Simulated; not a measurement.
Input

```yaml
crystal:
  lattice:
    - [0.0, 3.5849698442, 3.5849698442]
    - [3.5849698442, 0.0, 3.5849698442]
    - [3.5849698442, 3.5849698442, 0.0]
  atoms:
    - { symbol: Pb, position: [0.125, 0.125, 0.125] }
    - { symbol: Pb, position: [0.875, 0.875, 0.875] }
hamiltonian:
  xc: rpbe
  pseudopotentials:
    kind: paw
    paw:
      Pb: "pseudopotentials/Pb.paw"
basis:
  ecutwfc: 420
  fft_grid_basis: typed
kpoints:
  mp_grid: { grid: [13, 13, 13], shift: [0, 0, 0] }
magnetization:
  spin_polarized: false
scf:
  occupations: { method: fermi_dirac, width: 0.1 }
```

and its output:

```
Engine: dft, aarch64-unknown-linux-gnu
Pseudopotentials: kind: paw
Pseudopotential: Pb, paw, valence charge 14, recommended cutoff 420 eV (normal) 
Functional definition: RPBE
  parameter kappa = 0.804
  parameter beta = 0.06672455060314922
  exchange = rpbe_x(kappa = kappa, mu = beta*pi^2/3)
  correlation = pbe_c(beta = beta)
Crystal: 2 atoms, lattice volume = 92.148 Å³
Basis set: ecut = 420 eV, 1807 PW (Γ)
Bands: 18, of which v1, the nominal top of the filled ones, is band 14 counted from 1 (13 counted from 0)
Symmetry: 48 space group operations
Space group: Fd-3m (ITA 227), of the structure as read, at distance tolerance 4.5e-5 Å
k-points: 84 of 2197
Non-local potential: Pb, projectors of the file, l = 0: 2, l = 1: 2, l = 2: 2, l = 3: 2
PAW form: soft (Blöchl's): semilocal exchange-correlation on the pseudo side does not see the compensation charge
PAW frozen core: Pb, regenerated for the run's functional, and the local potential with it (the file was generated under x = pbe(κ = 0.804, μ = 0.2195149727645171), c = pbe(β = 0.06672455060314922))
PAW one-centre angular grid: Pb, 590 points (default); XC on 64 Gauss nodes
Initial density: superposition of atomic densities (neutral atoms: chi_scale 0, normalization atom), corrected by the library's trained network
Initial wavefunctions: pseudopotential atomic-orbital guess
Functional: x = rpbe, c = pbe(β = 0.06672455060314922)
SCF iter   1: F=—  HF=-23842.912349 eV  |F-HF|=—  |Δ(HF+E_count)|=         —  Δρ=2.11e-3  dr2=1.84e-3  ethr=1.77e-3  ⟨swp⟩=6.1  Hψ=7793  notcnv=0
SCF iter   2: F=—  HF=-23842.911331 eV  |F-HF|=—  |Δ(HF+E_count)|=   1.02e-3  Δρ=9.15e-4  dr2=3.94e-4  ethr=6.58e-6  ⟨swp⟩=2.2  Hψ=3310  notcnv=0
SCF iter   3: F=—  HF=-23842.911960 eV  |F-HF|=—  |Δ(HF+E_count)|=   6.29e-4  Δρ=3.34e-4  dr2=7.43e-5  ethr=1.41e-6  ⟨swp⟩=2.0  Hψ=1860  notcnv=0
SCF iter   4: F=—  HF=-23842.912031 eV  |F-HF|=—  |Δ(HF+E_count)|=   7.11e-5  Δρ=4.11e-5  dr2=1.24e-6  ethr=2.65e-7  ⟨swp⟩=2.0  Hψ=2700  notcnv=0
SCF iter   5: F=—  HF=-23842.912034 eV  |F-HF|=—  |Δ(HF+E_count)|=   3.19e-6  Δρ=2.31e-5  dr2=3.65e-7  ethr=4.44e-9  ⟨swp⟩=2.0  Hψ=1891  notcnv=0
SCF iter   6: F=-23842.912035 eV  HF=-23842.912035 eV  |F-HF|=8.13e-9  |Δ(HF+E_count)|=   1.10e-7  Δρ=4.39e-6  dr2=1.22e-8  ethr=3.57e-10  ⟨swp⟩=1.0  Hψ=4551  notcnv=0
SCF 1 converged in 6 iterations: F = -23842.912035 eV  dr2 = 1.22e-8
SCF converged after 6 iterations
Free energy (F): -23842.912035 eV
Harris-Foulkes:  -23842.912035 eV  (|F-HF|=8.13e-9)
Internal energy: -23842.887853 eV  (E = F + TS)
E sigma→0 (E₀):  -23842.899944 eV
Entropy (-TS):   -0.024181 eV (-12.091 meV/atom)
Fermi energy:    5.809955 eV
--- Per-component energies (eV) ---
  E_band       = -210.878014
  E_kinetic    = 577.669494
  E_local      = -2877.850889  (includes V_loc(G=0)·N_el)
  E_nonlocal   = 699.031884
  E_hartree    = 1163.631315
  E_xc         = -439.574463
  E_vxc        = -260.982767  (∫ρ·V_xc dr)
  E_paw        = -20845.525733  (= ΣΔE_a)
  E_vpaw       = -676.014001  (= ΣTr[D̂ρ^β])
  E_aug_tail   = 0.000103  (compensation charges beyond the density's cutoff)
  E_ewald      = -2120.425715
  E_core_change = 0.156152  (= ΣΔE_core)
  E_smearing   = -0.024181  (= −TS)
  E_closure    = 0.000000  (closes the sum)
  Σ components = -23842.912035   (vs F -23842.912035, Δ=0.00e0)
```

Timing: the run behind this (2 atoms in its input) took 2.7 s (wall time) on 2 threads of Arm Neoverse V2. The host was shared with other jobs. The program was a development build.
